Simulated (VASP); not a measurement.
**VASP 6.6.1 run: AlAs**

INCAR

```
LCHARG = .FALSE.
IBRION = -1
PREC = Accurate
NELM = 60
NSW = 0
ISMEAR = 2
ENCUT = 520
SIGMA = 0.5
NBANDS = 11
LWAVE = .FALSE.
LREAL = .FALSE.
LASPH = .TRUE.
GGA = PE
ISIF = 2
EDIFF = 1E-7
```

KPOINTS

```
KPOINTS created by Atomic Simulation Environment
0
Gamma
8 8 8
0 0 0
```

POSCAR

```
Al As
 1.0000000000000000
     0.0000000000000000    2.8957031304999998    2.7837825604000002
     2.8957031304999998    0.0000000000000000    2.7837825604000002
     2.8957031304999998    2.8957031304999998    0.0000000000000000
 Al  As
   1   1
Cartesian
  0.0000000000000000  0.0000000000000000  0.0000000000000000
  1.4478515652499997  1.4478515652499997  1.3918912801999999
```

The recommended PBE PAW datasets give the neutral cell 8 valence electrons.

Command

```
mpirun -np 1 vasp_std
```

OSZICAR

```
N       E                     dE             d eps       ncg     rms          rms(c)
DAV:   1     0.142782785012E+02    0.14278E+02   -0.29207E+03  1298   0.540E+02
DAV:   2    -0.851266620969E+01   -0.22791E+02   -0.21699E+02  1615   0.857E+01
DAV:   3    -0.958594449874E+01   -0.10733E+01   -0.10716E+01  1603   0.187E+01
DAV:   4    -0.959509862900E+01   -0.91541E-02   -0.91536E-02  1534   0.207E+00
DAV:   5    -0.959527975316E+01   -0.18112E-03   -0.18112E-03  1648   0.282E-01    0.314E+00
DAV:   6    -0.940855906937E+01    0.18672E+00   -0.34310E-01  1412   0.209E+00    0.181E+00
DAV:   7    -0.937770223402E+01    0.30857E-01   -0.16325E-01  1481   0.157E+00    0.673E-01
DAV:   8    -0.937828169890E+01   -0.57946E-03   -0.11207E-02  1463   0.489E-01    0.111E-01
DAV:   9    -0.937838710837E+01   -0.10541E-03   -0.43161E-04  1559   0.117E-01    0.623E-02
DAV:  10    -0.937852756507E+01   -0.14046E-03   -0.19173E-04  1467   0.736E-02    0.737E-03
DAV:  11    -0.937853106200E+01   -0.34969E-05   -0.21201E-05  1574   0.193E-02    0.562E-03
DAV:  12    -0.937853109029E+01   -0.28287E-07   -0.20586E-06  1501   0.702E-03    0.181E-03
DAV:  13    -0.937853129322E+01   -0.20293E-06   -0.18059E-07  1574   0.226E-03    0.141E-03
DAV:  14    -0.937853127857E+01    0.14648E-07   -0.28542E-08   818   0.753E-04
   1 F= -.93785313E+01 E0= -.93789157E+01  d E =0.153770E-02
```

From OUTCAR

```
k-points           NKPTS =     59   k-points in BZ     NKDIM =     59   number of bands    NBANDS=     11

   NELECT =       8.0000    total number of electrons

   dimension x,y,z NGX =    30 NGY =   30 NGZ =   30
   dimension x,y,z NGXF=    60 NGYF=   60 NGZF=   60

  energy-cutoff  :      520.00
  volume of cell :       46.68
      direct lattice vectors                 reciprocal lattice vectors
     0.000000000  2.895703130  2.783782560    -0.172669634  0.172669634  0.179611729
     2.895703130  0.000000000  2.783782560     0.172669634 -0.172669634  0.179611729
     2.895703130  2.895703130  0.000000000     0.172669634  0.172669634 -0.179611729

 k-points in reciprocal lattice and weights: KPOINTS created by Atomic Simulation Env
   0.00000000  0.00000000  0.00000000       0.002
   0.12500000 -0.00000000  0.00000000       0.016
   0.25000000 -0.00000000  0.00000000       0.016
   0.37500000 -0.00000000  0.00000000       0.016
   0.50000000 -0.00000000  0.00000000       0.008
   0.12500000  0.12500000  0.00000000       0.004
   0.25000000  0.12500000  0.00000000       0.016
   0.37500000  0.12500000  0.00000000       0.016
   ...

 E-fermi :   3.8085

 k-point     1 :       0.0000    0.0000    0.0000
  band No.  band energies     occupation
      1      -8.0561      2.00000
      2       3.5895      1.80168
      3       3.5895      1.80168
      4       3.7673      1.17312
      5       5.4682      0.00012
      6       7.8479      0.00000
      7       7.9142      0.00000
      8       7.9142      0.00000
      9      12.2572      0.00000
     10      12.3625      0.00000
     11      12.9184      0.00000

 k-point     2 :       0.1250   -0.0000    0.0000
  band No.  band energies     occupation
      1      -7.9087      2.00000
      2       2.2208      1.99975
      3       3.4155      2.07819
      4       3.5708      1.84884
      5       6.2611      0.00000
      6       8.0891      0.00000
      7       8.1770      0.00000
      8       8.3137      0.00000
      9      11.7610      0.00000
     10      12.2355      0.00000
     11      13.0936      0.00000

 k-point     3 :       0.2500   -0.0000    0.0000
  band No.  band energies     occupation
      1      -7.5009      2.00000
      2       0.3135      2.00000
      3       3.0715      2.02576
      4       3.2926      2.09995
      5       6.1268      0.00000
      6       8.4369      0.00000
      7       8.5653      0.00000
      8       9.9366      0.00000
      9      11.8431      0.00000
     10      11.9552      0.00000
     11      13.0257      0.00000

 k-point     4 :       0.3750   -0.0000    0.0000
  band No.  band energies     occupation
      1      -6.9772      2.00000
      2      -1.1852      2.00000
      3       2.7955      1.99013
      4       3.0718      2.02583
      5       5.7845      0.00000
      6       8.2759      0.00000
      7       8.5761      0.00000
      8      11.2733      0.00000
      9      12.8938      0.00000
     10      13.2630      0.00000
     11      13.3992      0.00000

 k-point     5 :       0.5000   -0.0000    0.0000
  band No.  band energies     occupation
      1      -6.7001      2.00000
      2      -1.7962      2.00000
      3       2.6947      1.99194
      4       2.9917      2.00571
      5       5.6531      0.00001
      6       8.1561      0.00000
      7       8.4950      0.00000
      8      11.3568      0.00000
      9      14.4234      0.00000
     10      15.0619      0.00000
     11      15.2580      0.00000

 ...

  Total       -0.0244168     -0.0244168      0.5458772      0.0000000      0.0000000     -0.0000000
  in kB       -0.8379638     -0.8379638     18.7340712      0.0000000      0.0000000     -0.0000000
  external PRESSURE =       5.6860479 kB  Pullay stress =       0.0000000 kB

 POSITION                                       TOTAL-FORCE (eV/Angst)
 -----------------------------------------------------------------------------------
      0.00000      0.00000      0.00000         0.000000      0.000000      0.000000
      1.44785      1.44785      1.39189        -0.000000     -0.000000     -0.000000
 -----------------------------------------------------------------------------------
    total drift:                               -0.000000     -0.000000     -0.000000

  FREE ENERGIE OF THE ION-ELECTRON SYSTEM (eV)
  ---------------------------------------------------
  free  energy   TOTEN  =        -9.3785312786 eV

  energy  without entropy=       -9.3800689746  energy(sigma->0) =       -9.37891570
```

It converged. Results: gap between bands v and c on the k mesh 1.25 eV; least direct gap on the k mesh 1.70 eV; pressure 0.6 GPa. Band v is the last that the valence electrons fill when counted band by band, and c is the next.

On sound settings PBE gives a gap of 1.25 eV on its mesh and a pressure of 0.6 GPa for the intended cell.

The run took about 23 s on one core of a shared host (Intel Xeon Platinum 8488C) and held 0.18 GiB at most.
